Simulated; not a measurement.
CaO built on the CsCl prototype, relaxed with r2SCAN. Space group Pm-3m (No. 221), cubic; a = 2.903 Å in the conventional setting, 12.24 Å³ an atom. Around Ca lie 8 O at 2.51 Å; around O lie 8 Ca at 2.51 Å.

```
Ca O
1.0
     2.90321    0.00000    0.00000
     0.00000    2.90321    0.00000
     0.00000    0.00000    2.90321
Ca O
1 1
Direct
  0.00000 0.00000 0.00000
  0.50000 0.50000 0.50000
```

4 runs of a PAW code on this cell differ in the functional (and in the settings that go with it). Levels are in eV from each run's valence top; v1 is the last filled band, c1 the first empty one.

Run A, mean stress 0.0 GPa (compression positive):
```
point     v2     v1    c1    c2
    Γ  -0.31  -0.31  3.28  3.28
    X  -0.79  -0.79  4.27  7.80
    M  -2.16   0.00  4.47  5.36
```

Run B, mean stress -6.8 GPa (compression positive):
```
point     v2     v1    c1    c2
    Γ  -0.30  -0.30  2.62  2.62
    X  -0.81  -0.81  3.63  7.12
    M  -2.13   0.00  3.74  4.70
```

Run C, mean stress -1.7 GPa (compression positive):
```
point     v2     v1    c1     c2
    Γ  -0.35  -0.35  5.58   5.58
    X  -0.84  -0.84  6.74  10.45
    M  -2.38   0.00  6.79   7.74
```

Run D, mean stress +0.7 GPa (compression positive):
```
point     v2     v1    c1    c2
    Γ  -0.35  -0.35  4.94  4.94
    X  -0.84  -0.84  6.08  9.69
    M  -2.34   0.00  6.10  7.00
```

Q: Match the runs to LDA, r2SCAN, DDH-PBE0, r2SCAN0.

A: A is r2SCAN, B is LDA, C is r2SCAN0, D is DDH-PBE0. In order of the gap: LDA 2.62, r2SCAN 3.28, DDH-PBE0 4.94, r2SCAN0 5.58 eV. The stress vanishes for r2SCAN, which relaxed the cell.

No spin polarisation and no zero-point or thermal motion; the cell was built from a prototype and may be hypothetical.

The program warns that its thresholds are loose for a hybrid's stress.

The meshes of the hybrids are coarse, so their gaps aren't converged to the digits shown.

Timing: 8 timed runs behind this (inputs of 2 atoms) took 0.66 to 26 s of wall time each (median 3.2 s), on 2 threads of Arm Neoverse V1. For example: LDA single point, 0.66 s; PBE band structure, 0.84 s; r2SCAN single point, 1.6 s; PBE relaxation, 2.4 s; r2SCAN relaxation, 4 s; r2SCAN0 single point, 26 s. Launch command: `dft run input.yaml --threads 2 --pin off --max-ram 2211MiB --backend cpu --events-out ev --progress --plain --runs-dir out`. Each time covers all that its run computed. The hosts were shared with other jobs. The program was a development build.
